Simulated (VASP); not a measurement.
CaO, 10 atoms in the cell. The cell holds a slab with vacuum, 10 atoms: a = 3.421 Å, b = 4.838 Å, c = 11.842 Å, α = 90.00°, β = 90.00°, γ = 90.00°. The cell was built by a generator and needn't be a form met in nature.

```yaml
Program: VASP 6.6.1
Task: work function
Functional: PBE
Potentials_or_basis: VASP PAW PBE potentials, release 64 (Ca_sv, O)
Cutoff: 520 eV
k_mesh: 8 × 5 × 1
Occupations: gaussian, width 0.03 eV
Spin: no spin polarisation
Dipole_correction: yes
Further_INCAR_settings: ALGO = Normal; EDIFF = 1e-06
```

Potentials or basis: VASP PAW PBE potentials, release 64 (Ca_sv, O).

Run with:

```sh
$ cat potpaw_PBE.64/Ca_sv/POTCAR potpaw_PBE.64/O/POTCAR > POTCAR
$ mpirun -np 4 vasp_std > vasp.out
```

Hardware: 4 MPI ranks on Intel(R) Xeon(R) Platinum 8488C (Sapphire Rapids), with other jobs on the host.

**Question.** Estimate the wall time of this run.

**Answer.** It took 41 s on 4 MPI ranks on Intel(R) Xeon(R) Platinum 8488C (Sapphire Rapids), on a shared host, peak memory 0.34 GiB a rank. Counts: scf iterations 19, k points 15.
